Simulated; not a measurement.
Field gradients at the nuclei in BaTiO₃ under strain

The cell is an entry of the Crystallography Open Database (COD), relaxed with PBE at fixed cell and then changed (z stretched by 1 %, ions relaxed).

```yaml
crystal:
  lattice:
    - [2.82767, 1.63255, 2.34091]
    - [-2.82767, 1.63255, 2.34091]
    - [0.00000, -3.26511, 2.34091]
  atoms:
    - { symbol: Ba, position: [0.99700, 0.99700, 0.99700] }
    - { symbol: Ti, position: [0.48431, 0.48431, 0.48431] }
    - { symbol: O, position: [0.51101, 0.51101, 0.01798] }
    - { symbol: O, position: [0.01798, 0.51101, 0.51101] }
    - { symbol: O, position: [0.51101, 0.01798, 0.51101] }
```

Sites (sets of like atoms) are named by element and the number of their first atom in this list.

Level of theory: DFT, PBE, plane waves and PAW, scalar-relativistic, 420 eV cutoff, Γ-centred 8×8×8 k-points, Fermi–Dirac smearing 0.02 eV.

C_Q = eQV_zz/h, which is 24.18 MHz for Q = 1 b and V_zz = 10²¹ V/m²; η = (V_xx − V_yy)/V_zz. ν_Q = 3|C_Q|/[2I(2I − 1)].

Ba-135: I = 3/2, Q = 153.0 mb; 47Ti: I = 5/2, Q = 302.0 mb; ¹⁷O: I = 5/2, Q = -25.58 mb. Nuclear quadrupole moments: year-2017 set (Pyykkö).

```json
{"site": "Ba", "atoms (order as listed)": "1", "first shell": "12 O at 2.77–2.94 Å", "C_Q (MHz)": "3.97", "η": "0.00", "ν_Q (MHz)": "1.99"}
{"site": "Ti", "atoms (order as listed)": "2", "first shell": "6 O at 1.88–2.15 Å", "C_Q (MHz)": "8.08", "η": "0.00", "ν_Q (MHz)": "1.21"}
{"site": "O", "atoms (order as listed)": "3, 4, 5", "first shell": "2 Ti at 1.88–2.15 Å, angle 171°; also 4 Ba at 2.77–2.94 Å", "C_Q (MHz)": "-1.36", "η": "0.01", "ν_Q (MHz)": "0.204"}
```

An axis of threefold or higher order runs through Ba and Ti, so V_zz lies along it and η is zero. At O V_zz points along the line of its two bonds (within 5°).

Without spin–orbit coupling (the program notes it for Ba) the gradients can shift by some per cent, and by up to a factor of two, as the program warns.

Run time: the run behind this (5 atoms in its input) needed 29 s on one thread of Intel Xeon Platinum 8488C (Sapphire Rapids), with a peak memory of 0.56 GiB. Launch command: `dft run input.yaml --threads 1 --pin off --max-ram 3072MiB --backend cpu --events-out ev --progress --plain --runs-dir out`. The host was shared, so the time is rough. The program was a development build.
